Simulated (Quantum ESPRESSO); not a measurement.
Write the native input for Quantum ESPRESSO 7.5 that does the following.

```
Task                : single point
Functional          : PW91
Potentials or basis : JTH 2.0 LDA
Cutoff              : 490 eV
Density cutoff      : 2939 eV
k mesh              : 5 × 5 × 7
Occupations         : methfessel-paxton, width 0.05 eV
Spin                : no spin polarisation
Mixing beta         : 0.5
Most SCF iterations : 120
SCF threshold       : 1.2e-09 Ry
```

TaTiSe4:

```xyz
6
Lattice="4.1283 -4.1996 0.0000 4.1283 4.1996 0.0000 0.0000 0.0000 3.8589" Properties=species:S:1:pos:R:3 pbc="T T T"
Ti    0.0000    0.0000    0.0000
Ta    4.1283    0.0000    1.9295
Se    5.7120    0.0000    0.0000
Se    4.1283   -2.5066    1.9295
Se    4.1283    2.5066    1.9295
Se    2.5447    0.0000    0.0000
```

The cell was built by a generator and needn't be a form met in nature.

The input as run:

pw.in

```
&CONTROL
  calculation = 'scf'
  prefix = 'pwscf'
  outdir = './tmp'
  pseudo_dir = './pseudo'
  tprnfor = .true.
  tstress = .true.
  disk_io = 'nowf'
/
&SYSTEM
  ibrav = 0
  nat = 6
  ntyp = 3
  ecutwfc = 36
  ecutrho = 216
  nbnd = 34
  input_dft = 'pw91'
  occupations = 'smearing'
  smearing = 'mp'
  degauss = 0.00367493
/
&ELECTRONS
  conv_thr = 1.2d-09
  electron_maxstep = 120
  mixing_beta = 0.5
/
ATOMIC_SPECIES
Ti    47.8670 Ti.LDA_PW-JTH.UPF
Ta   180.9479 Ta.LDA_PW-JTH.UPF
Se    78.9710 Se.LDA_PW-JTH.UPF
CELL_PARAMETERS bohr
   7.8014003720   -7.9360058095    0.0000000000
   7.8014003720    7.9360058095    0.0000000000
   0.0000000000    0.0000000000    7.2923136342
ATOMIC_POSITIONS bohr
Ti     0.0000000000    0.0000000000    0.0000000000
Ta     7.8014003720    0.0000000000    3.6461568171
Se    10.7940490724    0.0000000000    0.0000000000
Se     7.8014003720   -4.7367955316    3.6461568171
Se     7.8014003720    4.7367955316    3.6461568171
Se     4.8087516717    0.0000000000    0.0000000000
K_POINTS automatic
5 5 7 0 0 0
```

Potentials or basis: JTH 2.0 LDA.

Run with:

```console
$ OMP_NUM_THREADS=1 pw.x -in pw.in > pw.out
```

It gave:

The pressure is 6.5 GPa and the largest force is 1.535 eV/Å. The band gap on the k mesh is none (metal or under the smearing width).

Caveat: the potentials were made for another functional, which shifts forces and pressure; the cutoff is low for these files, which shifts pressure and relaxed volume.

Wall time 2.1 min on 1 thread of Intel(R) Xeon(R) Platinum 8175M CPU @ 2.50GHz (Skylake/Cascade Lake), with other jobs on the host, peak memory 0.29 GiB.
